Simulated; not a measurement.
Level of theory: DFT PBE, scalar-relativistic, plane waves, PAW. Settings: cutoff 420 eV, Γ-centred meshes spaced at most about 0.3 Å⁻¹, and about 0.25 Å⁻¹ or finer for metals (2π included), Gaussian smearing. No spin polarisation in the final relaxations.

All energies are static (0 K, no zero-point motion). All come from trial cells, and lower structures may exist.

Question: Which of these relaxed structures of HgSbS is the lowest in energy?
A.

```
CELL_PARAMETERS angstrom
3.90161 0.00000 0.00000
0.00000 3.90161 0.00000
0.00000 0.00000 5.89285
ATOMIC_POSITIONS crystal
Hg 0.50000 0.50000 0.50000
Sb 0.50000 0.50000 0.00000
S 0.00000 0.00000 0.00000
```

B.

```
CELL_PARAMETERS angstrom
3.74098 0.00000 0.00000
0.00000 5.99526 0.00000
0.00000 0.00000 4.19683
ATOMIC_POSITIONS crystal
Hg 0.50000 0.50000 0.51342
Sb 0.50000 0.00000 0.53436
S 0.00000 0.00000 0.95259
```

C.

```
CELL_PARAMETERS angstrom
4.25051 0.00000 0.00000
0.00000 4.25051 0.00000
0.00000 0.00000 5.08265
ATOMIC_POSITIONS crystal
Hg 0.00000 0.00000 0.00000
Sb 0.50000 0.50000 0.00000
S 0.50000 0.50000 0.50000
```

D.

```
CELL_PARAMETERS angstrom
4.78985 0.00000 0.00000
-2.39492 4.14813 0.00000
0.00000 0.00000 3.76747
ATOMIC_POSITIONS crystal
Hg 0.00000 0.00000 0.00000
Sb 0.33333 0.66667 0.50000
S 0.66667 0.33333 0.50000
```

Answer: B. It has space group Pmm2 (No. 25); the next, A, with space group P4/mmm (No. 123), lies 17 meV/atom higher. The shortest distance is 2.57 Å (Sb–S) in the lowest and 2.76 Å (Sb–S) in the next.

These runs have no spin–orbit coupling, which can matter for Hg and Sb. In Pmm2, P4/mmm at 29.9 Å³/atom, P4/mmm at 30.6 Å³/atom, P-6m2 an odd number of electrons in the primitive cell allows no gap without spin; a larger cell or a magnetic state could open one. Cells relaxed within their symmetry can be saddle points. The Pmm2 cell of HgSbS came from shaking the P4/mmm one. Some structure types and database cells were kept out of the candidates from the start, so a known form may be missing.

Time and hardware: 4 of the runs behind this (PBE cell relaxation; inputs of 3 to 6 atoms) needed 52 s to 12 min of wall time each, on one thread of Arm Neoverse V2. Launch command: `dft run input.yaml --threads 1 --pin off --max-ram 2560MiB --backend cpu --events-out ev --progress --plain --runs-dir out`. The hosts were shared with other jobs. The program was a development build.
